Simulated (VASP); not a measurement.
# Sc (an interface model) in VASP: single point with PBE

Aim: the single point of Sc (an interface model) with PBE.

All numbers are computed with VASP 6.6.1; they aren't measurements. Logs are shortened: lines on timing, memory, paths and dates and some standing lists are left out, and cuts for length are marked.

**1. Starting point**

The cell holds a interface, 8 atoms: a = 3.319 Å, b = 3.319 Å, c = 20.662 Å, α = 90.00°, β = 90.00°, γ = 120.00°.

The cell was built by a generator and needn't be a form met in nature.

**2. Single point, PBE**

INCAR

```
SYSTEM = Sc
  PREC = Accurate
  ENCUT = 520
  EDIFF = 1E-7
  ISMEAR = 1
  SIGMA = 0.1
  LREAL = .FALSE.
  LASPH = .TRUE.
  NELM = 80
  ALGO = Normal
  ISIF = 2
  LWAVE = .FALSE.
  LCHARG = .TRUE.
  GGA = PE
  LVHAR = .TRUE.
  NBANDS = 54
  KPAR = 2
```

KPOINTS

```
Automatic mesh
0
G
  16 16 4
  0 0 0
```

POSCAR

```
Sc
1.0
    3.3185146300      0.0000000000      0.0000000000
   -1.6592573100      2.8739180000      0.0000000000
    0.0000000000      0.0000000000     20.6620666200
Sc
8
Direct
    0.0000000000      0.0000000000      0.0000000000
    0.3333330000      0.6666670000      0.1250000000
    0.0000000000      0.0000000000      0.2500000000
    0.3333330000      0.6666670000      0.3750000000
    0.6666670000      0.3333330000      0.5000000000
    0.3333330000      0.6666670000      0.6250000000
    0.6666670000      0.3333330000      0.7500000000
    0.3333330000      0.6666670000      0.8750000000
```

Potentials or basis: VASP PAW PBE potentials, release 64 (Sc_sv).

Started as:

```bash
$ cat potpaw_PBE.64/Sc_sv/POTCAR > POTCAR
$ mpirun -np 2 vasp_std > vasp.out
```

OUTCAR:

```text
SYSTEM = Sc
   PREC = Accurate
   ENCUT = 520
   EDIFF = 1E-7
   ISMEAR = 1
   LREAL = .FALSE.
   LASPH = .TRUE.
   NELM = 80
   ISIF = 2
   GGA = PE

 ion  position               nearest neighbor table
   1  0.000  0.000  0.000-   2 3.22   8 3.22   2 3.22   8 3.22   2 3.22   8 3.22
   2  0.333  0.667  0.125-   1 3.22   3 3.22   1 3.22   3 3.22   1 3.22   3 3.22
   3  0.000  0.000  0.250-   2 3.22   4 3.22   2 3.22   4 3.22   2 3.22   4 3.22
   4  0.333  0.667  0.375-   3 3.22   5 3.22   5 3.22   3 3.22   3 3.22   5 3.22
   5  0.667  0.333  0.500-   4 3.22   6 3.22   4 3.22   6 3.22   4 3.22   6 3.22
   6  0.333  0.667  0.625-   5 3.22   7 3.22   5 3.22   7 3.22   5 3.22   7 3.22
   7  0.667  0.333  0.750-   6 3.22   8 3.22   6 3.22   8 3.22   6 3.22   8 3.22
   8  0.333  0.667  0.875-   1 3.22   7 3.22   7 3.22   1 3.22   1 3.22   7 3.22

  LATTYP: Found a hexagonal cell.
 ALAT       =     3.3185146300
 C/A-ratio  =     6.2262996924

  Lattice vectors:

 A1 = (   3.3185146300,   0.0000000000,   0.0000000000)
 A2 = (  -1.6592573100,   2.8739180000,   0.0000000000)
 A3 = (   0.0000000000,   0.0000000000,  20.6620666200)

Analysis of symmetry for initial positions (statically):
=====================================================================
 Subroutine PRICEL returns:
 Original cell was already a primitive cell.

 Routine SETGRP: Setting up the symmetry group for a
 hexagonal supercell.

 Subroutine GETGRP returns: Found 24 space group operations
 (whereof  6 operations were pure point group operations)
 out of a pool of 24 trial point group operations.

The static configuration has the point symmetry C_3v.
 The point group associated with its full space group is D_6h.

Analysis of symmetry for dynamics (positions and initial velocities):
=====================================================================
 Subroutine PRICEL returns:
 Original cell was already a primitive cell.

 Routine SETGRP: Setting up the symmetry group for a
 hexagonal supercell.

 Subroutine GETGRP returns: Found 24 space group operations
 (whereof  6 operations were pure point group operations)
 out of a pool of 24 trial point group operations.

The dynamic configuration has the point symmetry C_3v.
 The point group associated with its full space group is D_6h.

 Subroutine INISYM returns: Found 24 space group operations
 (whereof  6 operations are pure point group operations),
 and found     1 'primitive' translations

----------------------------------------------------------------------------------------

                                     Primitive cell

  volume of cell :     197.0570

  direct lattice vectors                    reciprocal lattice vectors
     3.318514630  0.000000000  0.000000000     0.301339639  0.173978519  0.000000000
    -1.659257310  2.873918000  0.000000000     0.000000000  0.347957040  0.000000000
     0.000000000  0.000000000 20.662066620     0.000000000  0.000000000  0.048397869

  length of vectors
     3.318514630  3.318514651 20.662066620     0.347957042  0.347957040  0.048397869

  position of ions in fractional coordinates (direct lattice)
     0.000000000  0.000000000  0.000000000
     0.333333000  0.666667000  0.125000000
     0.000000000  0.000000000  0.250000000
     0.333333000  0.666667000  0.375000000
     0.666667000  0.333333000  0.500000000
     0.333333000  0.666667000  0.625000000
     0.666667000  0.333333000  0.750000000
     0.333333000  0.666667000  0.875000000

  ion indices of the primitive-cell ions
   primitive index   ion index
                 1           1
                 2           2
                 3           3
                 4           4
                 5           5
                 6           6
                 7           7
                 8           8

----------------------------------------------------------------------------------------

 KPOINTS: Automatic mesh

Automatic generation of k-mesh.
 Grid dimensions read from file:
 generate k-points for:   16   16    4

 Generating k-lattice:

  Cartesian coordinates                     Fractional coordinates (reciprocal lattice)
     0.018833727  0.010873657  0.000000000     0.062500000  0.000000000  0.000000000
     0.000000000  0.021747315  0.000000000     0.000000000  0.062500000  0.000000000
     0.000000000  0.000000000  0.012099467     0.000000000  0.000000000  0.250000000

  Length of vectors
     0.021747315  0.021747315  0.012099467

  Shift w.r.t. Gamma in fractional coordinates (k-lattice)
     0.000000000  0.000000000  0.000000000

 Subroutine IBZKPT returns following result:
 ===========================================

 Found     90 irreducible k-points:

 Following reciprocal coordinates:
            Coordinates               Weight
  0.000000  0.000000  0.000000      1.000000
  0.062500  0.000000  0.000000      6.000000
  0.125000  0.000000  0.000000      6.000000
  0.187500  0.000000  0.000000      6.000000
  0.250000  0.000000  0.000000      6.000000
  0.312500  0.000000  0.000000      6.000000
[... 16 lines left out ...]
  0.187500  0.187500  0.000000      6.000000
  0.250000  0.187500  0.000000     12.000000
 [... further k-points ...]
   k-points           NKPTS =     90   k-points in BZ     NKDIM =     90   number of bands    NBANDS=     54
   number of dos      NEDOS =    301   number of ions     NIONS =      8
   total plane-waves  NPLWV = 125440
   dimension x,y,z NGX =    28 NGY =   28 NGZ =  160
   dimension x,y,z NGXF=    56 NGYF=   56 NGZF=  320
   ions per type =               8
   NGX,Y,Z   is equivalent  to a cutoff of  14.03, 14.03, 12.87 a.u.
   NGXF,Y,Z  is equivalent  to a cutoff of  28.05, 28.05, 25.75 a.u.
 SYSTEM =  Sc
   PREC   = accura    normal or accurate (medium, high low for compatibility)
   ISTART =      0    job   : 0-new  1-cont  2-samecut
   ICHARG =      2    charge: 1-file 2-atom 10-const
   ISPIN  =      1    spin polarized calculation?
   LNONCOLLINEAR =      F non collinear calculations
   LSORBIT =      F    spin-orbit coupling
   LASPH  =      T    aspherical Exc in radial PAW
   ENCUT  =  520.0 eV  38.22 Ry    6.18 a.u.   6.17  6.17 38.42*2*pi/ulx,y,z
   NELM   =     80;   NELMIN=  2; NELMDL= -5     # of ELM steps
   EDIFF  = 0.1E-06   stopping-criterion for ELM
   LREAL  =      F    real-space projection
   EDIFFG = 0.1E-05   stopping-criterion for IOM
   NSW    =      0    number of steps for IOM
   IBRION =     -1    ionic relax: 0-MD 1-quasi-New 2-CG
   NFREE  =      0    steps in history (QN), initial steepest desc. (CG)
   ISIF   =      2    stress and relaxation
   ISYM   =      2    0-nonsym 1-usesym 2-fastsym
   POTIM  = 0.5000    time-step for ionic-motion
   TEBEG  =    0.0;   TEEND  =   0.0 temperature during run
   PSTRESS=    0.0 pullay stress
   NELECT =      88.0000    total number of electrons
   NUPDOWN=      -1.0000    fix difference up-down
   EMIN   =  10.00;   EMAX   =-10.00  energy-range for DOS
   EFERMI =   0.00;   METHOD = LEGACY
   ISMEAR =     1;   SIGMA  =   0.10  broadening in eV -4-tet -1-fermi 0-gaus
   EFERMI_NEDOS =   21; number of points for ismear=-14 and -15
   IALGO  =     38    algorithm
   IMIX   =      4    mixing-type and parameters
     AMIX     =   0.40;   BMIX     =  1.00
     AMIX_MAG =   1.60;   BMIX_MAG =  1.00
  volume/ion in A,a.u.               =      24.63       166.23
  Fermi-wavevector in a.u.,A,eV,Ry     =   1.251330  2.364670 21.304358  1.565826
  Thomas-Fermi vector in A             =   2.385282
   LORBIT       =      0    0 simple, 1 ext, 2 COOP (PROOUT), +10 PAW based schemes
   GGA     = PE    functional components
   LHFCALC =     F    Hartree Fock is set to
   AEXX    =    0.0000 exact exchange contribution
   IVDW    =     0    specifies the selected vdW correction
   LEPSILON=     F    determine dielectric tensor
   LRPA    =     F    only Hartree local field effects (RPA)
 non-spin polarized calculation
 Methfessel and Paxton  Order N= 1 SIGMA  =   0.10
  energy-cutoff  :      520.00
  volume of cell :      197.06
 maximum number of plane-waves:      5344
 NGX is ok and might be reduce to    28
   NGX = 13   NGY = 13   NGZ = 77

 number of electron      87.9999985 magnetization

 Free energy of the ion-electron system (eV)
  ---------------------------------------------------
  ext. energy  EPLUGINS =         0.00000000
  ---------------------------------------------------
  free energy    TOTEN  =       -49.89009544 eV

  energy without entropy =      -49.88837264  energy(sigma->0) =      -49.88952118

 E-fermi :   3.6983     XC(G=0):  -9.8789

 val. band max:        3.6956518556   @ k =   0.1875   0.1875   0.5000
 cond. band min:       3.6985845192   @ k =   0.2500   0.1875   0.0000
 fundamental gap:      0.0029326635
 Fermi energy:         3.6982776006

 k-point     1 :       0.0000    0.0000    0.0000
  band No.  band energies     occupation
      1     -45.7301      2.00000
      2     -45.7258      2.00000
      3     -45.7090      2.00000
      4     -45.6937      2.00000
      5     -45.6883      2.00000
      6     -45.6738      2.00000
[... 46 lines left out ...]
     53       5.2820     -0.00000
     54       5.3108     -0.00000

 k-point     2 :       0.0625    0.0000    0.0000
  band No.  band energies     occupation
      1     -45.7283      2.00000
      2     -45.7241      2.00000
      3     -45.7074      2.00000
      4     -45.6924      2.00000
      5     -45.6871      2.00000
      6     -45.6729      2.00000
[... 46 lines left out ...]
     53       5.2825     -0.00000
     54       5.2970     -0.00000

 k-point     3 :       0.1250    0.0000    0.0000
  band No.  band energies     occupation
      1     -45.7232      2.00000
      2     -45.7194      2.00000
      3     -45.7028      2.00000
      4     -45.6890      2.00000
      5     -45.6837      2.00000
      6     -45.6707      2.00000
[... 46 lines left out ...]
     53       5.3152     -0.00000
     54       5.3715     -0.00000
[... 1084 lines left out ...]
 k-point    23 :       0.1875    0.1875    0.0000
  band No.  band energies     occupation
      1     -45.6936      2.00000
      2     -45.6921      2.00000
      3     -45.6767      2.00000
      4     -45.6700      2.00000
      5     -45.6662      2.00000
      6     -45.6601      2.00000
[... 46 lines left out ...]
     53       4.8894     -0.00000
     54       5.1768     -0.00000

 k-point    24 :       0.2500    0.1875    0.0000
  band No.  band energies     occupation
      1     -45.6852      2.00000
      2     -45.6844      2.00000
      3     -45.6696      2.00000
      4     -45.6652      2.00000
      5     -45.6621      2.00000
      6     -45.6581      2.00000
[... 46 lines left out ...]
     53       4.7637     -0.00000
     54       4.8328     -0.00000

 [... further k-points ...]
[... 5 lines left out ...]
  --------------------------------------------------------------------------------------
  -------------------------------------------------------------------------------------
  Total       -0.2935587     -0.2935587      0.5528877     -0.0000000      0.0000000      0.0000000
  in kB       -2.3867873     -2.3867873      4.4952683     -0.0000000      0.0000000      0.0000000
  external PRESSURE =      -0.0927688 kB  Pullay stress =       0.0000000 kB

 VOLUME and BASIS-vectors are now :
 -----------------------------------------------------------------------------
  energy-cutoff  :      520.00
  volume of cell :      197.06
      direct lattice vectors                 reciprocal lattice vectors
     3.318514630  0.000000000  0.000000000     0.301339639  0.173978519  0.000000000
    -1.659257310  2.873918000  0.000000000     0.000000000  0.347957040  0.000000000
     0.000000000  0.000000000 20.662066620     0.000000000  0.000000000  0.048397869

 POSITION                                       TOTAL-FORCE (eV/Angst)
 -----------------------------------------------------------------------------------
      0.00000      0.00000      0.00000        -0.000000      0.000000      0.092292
     -0.00000      1.91595      2.58276         0.000000     -0.000000     -0.000000
      0.00000      0.00000      5.16552        -0.000000      0.000000     -0.092292
     -0.00000      1.91595      7.74827        -0.000000      0.000000     -0.000000
      1.65926      0.95797     10.33103         0.000000      0.000000      0.092292
     -0.00000      1.91595     12.91379        -0.000000      0.000000     -0.000000
      1.65926      0.95797     15.49655         0.000000     -0.000000     -0.092292
     -0.00000      1.91595     18.07931         0.000000     -0.000000     -0.000000
 -----------------------------------------------------------------------------------
    total drift:                                0.003702     -0.002138      0.000000

  FREE ENERGIE OF THE ION-ELECTRON SYSTEM (eV)
  ---------------------------------------------------
  free  energy   TOTEN  =       -49.8900954409 eV

  energy  without entropy=      -49.8883726446  energy(sigma->0) =      -49.88952118
```

Wall time 11 min (2 MPI ranks of Intel Xeon Platinum 8488C (Sapphire Rapids), shared host); peak memory 0.77 GiB.

What came out:

* Free energy: -49.8901 eV
* Pressure: 0.0 GPa
* Largest force: 0.092 eV/Å
* Band gap on the k mesh: none (metal or under the smearing width)

Forces in eV/Å, atoms in the order of the input:
```
Sc   0.000  0.000  0.092
Sc   0.000  0.000  0.000
Sc   0.000  0.000 -0.092
Sc   0.000  0.000  0.000
Sc   0.000  0.000  0.092
Sc   0.000  0.000  0.000
Sc   0.000  0.000 -0.092
Sc   0.000  0.000  0.000
```

Levels at points of the mesh, in eV from the Fermi level:
| k point | band 42 | band 43 | band 44 | band 45 | band 46 | band 47 |
| --- | --- | --- | --- | --- | --- | --- |
| (0.00, 0.00, 0.00) | 0.57 | 0.60 | 0.94 | 0.97 | 1.41 | 1.41 |
| (0.50, 0.00, 0.00) | -0.48 | -0.48 | -0.27 | -0.24 | -0.05 | -0.03 |
| (0.00, 0.00, 0.50) | 0.56 | 0.69 | 0.69 | 1.27 | 1.27 | 1.45 |
| (0.50, 0.00, 0.50) | -0.53 | -0.36 | -0.36 | -0.13 | -0.13 | 0.04 |
